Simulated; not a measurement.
Computed with an electronic-structure code, DFT PBE, scalar-relativistic, plane waves, PAW. Settings: cutoff 420 eV, Γ-centred meshes spaced at most about 0.3 Å⁻¹, and about 0.25 Å⁻¹ or finer for metals (2π included), Gaussian smearing. Spin is collinear in cells that carry moments; the others ran without spin or lost their moments.

These are static total energies at zero pressure.

Question: Order these relaxed structures of Li2TiO2 by energy, lowest first, with the energy over the lowest of them.
A.
(parallel moments up to 0.2 μB)
Space group P4/mmm (No. 123). a = 2.787 Å, b = 2.787 Å, c = 8.821 Å, α = 90.00°, β = 90.00°, γ = 90.00°
```tsv
atom	site	symmetry	x	y	z
Li	2g	4mm	0.0000	0.0000	0.6079
Ti	1a	4/mmm	0.0000	0.0000	0.0000
O	1c	4/mmm	0.5000	0.5000	0.0000
O	1d	4/mmm	0.5000	0.5000	0.5000
```

B.
(no moments)
Space group P6/mmm (No. 191). a = 3.914 Å, b = 3.914 Å, c = 3.675 Å, α = 90.00°, β = 90.00°, γ = 120.00°
| atom | site | symmetry | x | y | z |
| --- | --- | --- | --- | --- | --- |
| Li | 2c | -6m2 | 0.3333 | 0.6667 | 0.0000 |
| Ti | 1b | 6/mmm | 0.0000 | 0.0000 | 0.5000 |
| O | 2d | -6m2 | 0.3333 | 0.6667 | 0.5000 |

C.
(no moments)
Space group P-3m1 (No. 164). a = 2.979 Å, b = 2.979 Å, c = 5.701 Å, α = 90.00°, β = 90.00°, γ = 120.00°
| atom | site | symmetry | x | y | z |
| --- | --- | --- | --- | --- | --- |
| Li | 2d | 3m. | 0.6667 | 0.3333 | 0.3615 |
| Ti | 1a | -3m. | 0.0000 | 0.0000 | 0.0000 |
| O | 2d | 3m. | 0.3333 | 0.6667 | 0.2482 |

Answer: C (0 meV/atom), A (455 meV/atom), B (654 meV/atom). Counting O atoms around Li and Ti (those within 1.25 times the shortest such distance or 1.15 times the sum of covalent radii; a plus sign parts nearer from farther groups): C has Li 3+1, Ti 6; A has Li 4, Ti 4; B has Li 2, Ti 6. All come from invented guesses. The lowest form computed isn't among them: it has space group Immm (No. 71), 10.5 Å³/atom and lies 109 meV/atom below the best shown.

The magnetic state reached may not be the lowest. Cells relaxed within their symmetry can be saddle points. Some candidate types were left out of the draw beforehand, so a known form may be missing.
